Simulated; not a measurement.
The elements of this relaxed trial crystal are hidden behind letters.

```
lattice vectors (Å)
   3.2728   -3.3115    0.0000
   3.2728    3.3115    0.0000
   0.0000    0.0000    5.9395
fractional positions
X 0.5000 0.5000 0.7478
X 0.5000 0.5000 0.2522
X 0.0000 0.0000 0.5000
Z 0.0000 0.0000 0.0000
Q 0.3035 0.3035 0.0000
Q 0.3053 0.3053 0.5000
Q 0.1984 0.8016 0.7460
Q 0.1984 0.8016 0.2540
Q 0.8016 0.1984 0.7460
Q 0.8016 0.1984 0.2540
Q 0.6965 0.6965 0.0000
Q 0.6947 0.6947 0.5000
```

Level of theory: DFT PBE, scalar-relativistic, plane waves, PAW. Cutoff 420 eV, Γ-centred 8×8×6 mesh (12-atom cell), Gaussian smearing of 0.10 eV, collinear spin.

- Space group: Cmmm (No. 65)
- Conventional cell: a = 6.546 Å, b = 6.623 Å, c = 5.940 Å
- Volume per atom: 10.73 Å³
- Density: 4.81 g/cm³
- Energy over the elements: −2.46 eV/atom
- Gap on the 8×8×6 mesh of the 12-atom cell: 0 eV (a metal)
- Net moment per atom: 0.17 μB

Energies are uncorrected and count from the elements' standard states at the same level.

**Question.** X is a d-block element of period 4, Z is a d-block element of period 5 and Q is a p-block element of period 2. Which elements are they?

**Answer.** X = Ti, Z = Ru, Q = O, so the formula is Ti3RuO8. Density times volume gives a mean mass of 4.81 × 10.73/1.6605 = 31.1 u per atom, and this set has 31.1 u. Around Ti on a site of symmetry mm2 lie 6 O at 1.95–2.00 Å and 2 Ti at 2.94–3.00 Å; Ru has 6 O at 1.99–2.00 Å and 2 Ti at 2.97 Å; O on a site of symmetry 2mm has 2 Ti at 1.97 Å and 1 Ru at 1.99 Å; 3 more sites not described. Other sets within the hints have nearly the same mass, so mass alone doesn't settle it; this one was computed.

Another magnetic order may lie lower. A structure relaxed within its symmetry needn't be a true minimum.

Wall times with 12 atoms in the input, where recorded: PBE single point, 9 s; PBE cell relaxation, 66 s. They ran on 4 threads of Intel Xeon Platinum 8375C (Ice Lake). Launch command: `dft run input.yaml --threads 4 --pin off --max-ram 8192MiB --backend cpu --events-out ev --progress --plain --runs-dir out`. Each time covers all that its run computed. The hosts were shared, so the times are rough. The program was a development build.
